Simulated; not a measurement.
Theory: DFT PBE, scalar-relativistic, plane waves, PAW. All cells share a 420 eV cutoff and Γ-centred k meshes spaced at most about 0.3 Å⁻¹ (about 0.25 or finer for metals, 2π included). No spin polarisation.

All energies are static (0 K, no zero-point motion).

Task: Order these relaxed structures of Ge2Sb2O by energy, lowest first, with the energy over the lowest of them.
A.

```
CELL_PARAMETERS angstrom
3.87002 0.00000 0.00000
-1.93501 3.35153 0.00000
0.00000 0.00000 8.17706
ATOMIC_POSITIONS crystal
Ge 0.66667 0.33333 0.12096
Ge 0.33333 0.66667 0.87904
Sb 0.33333 0.66667 0.38097
Sb 0.66667 0.33333 0.61903
O 0.00000 0.00000 0.00000
```

B.

```
CELL_PARAMETERS angstrom
-1.92980 1.92980 8.20782
1.92980 -1.92980 8.20782
1.92980 1.92980 -8.20782
ATOMIC_POSITIONS crystal
Ge 0.68708 0.68708 0.00000
Ge 0.31292 0.31292 0.00000
Sb 0.87805 0.87805 0.00000
Sb 0.12195 0.12195 0.00000
O 0.00000 0.00000 0.00000
```

Result: B (0 meV/atom), A (99 meV/atom). Forms: B I4/mmm; A P-3m1. Counting Ge or Sb atoms around O (for each partner element, those within 1.25 times its shortest distance or 1.15 times the sum of covalent radii, where it is the nearest in units of that sum or under 1.3; the shortest distance is added where it is long for a bond): B has O 2; A has O 6 from 2.4 Å. A holds Sb–Sb nets (shortest 2.96 Å); in B the shortest Sb–Sb distance is 3.86 Å. Both come from invented guesses. The lowest form computed isn't among them: it has space group P4/mmm (No. 123), 21.3 Å³/atom and lies 154 meV/atom below the best shown.

These runs have no spin–orbit coupling, which can matter for Sb. Cells relaxed within their symmetry can be saddle points. Some types were kept out of the candidates beforehand, so the set may lack a known form.
